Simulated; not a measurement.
The calculation used an electronic-structure code, DFT PBE, scalar-relativistic, plane waves, PAW. All cells share a 420 eV cutoff and Γ-centred k meshes spaced at most about 0.3 Å⁻¹ (about 0.25 or finer for metals, 2π included). Spin is collinear.

These are static total energies at zero pressure.

Two relaxed structures of CsGd3S:

A. (parallel moments up to 6.9 μB) Space group Pm-3m (No. 221), cubic, a = 5.622 Å. Around Cs lie 6 Gd at 2.81 Å; Gd has 2 Cs at 2.81 Å, 4 S at 3.98 Å and 8 Gd at 3.98 Å; around S lie 12 Gd at 3.98 Å.

B. (parallel moments up to 7.1 μB) Space group Pm-3m (No. 221), cubic, a = 5.617 Å. Around Cs lie 12 Gd at 3.97 Å; Gd is surrounded by 2 S at 2.81 Å, 4 Cs at 3.97 Å and 8 Gd at 3.97 Å; around S lie 6 Gd at 2.81 Å.

**Question.** Which placement of the atoms is lower in energy, and by how much?

**Answer.** B is lower, by 1.49 eV/atom. The two share one framework of sites and differ in which element sits where. A has the antiperovskite type, space group Pm-3m (No. 221), 35.5 Å³/atom and no gap on its mesh; B has the antiperovskite type, space group Pm-3m (No. 221), 35.4 Å³/atom and no gap. Counting Cs or Gd atoms around S (for each partner element, those within 1.25 times its shortest distance or 1.15 times the sum of covalent radii, where it is the nearest in units of that sum or under 1.3; the shortest distance is added where it is long for a bond), A has S 12 from 4.0 Å and B has S 6. Both come from invented guesses. The lowest form computed isn't among them: it has space group R3m (No. 160), 35.3 Å³/atom and lies 15 meV/atom below the best shown.

The 4f shell of Gd is treated without a Hubbard U, which places its levels poorly. The magnetic state reached may not be the lowest.
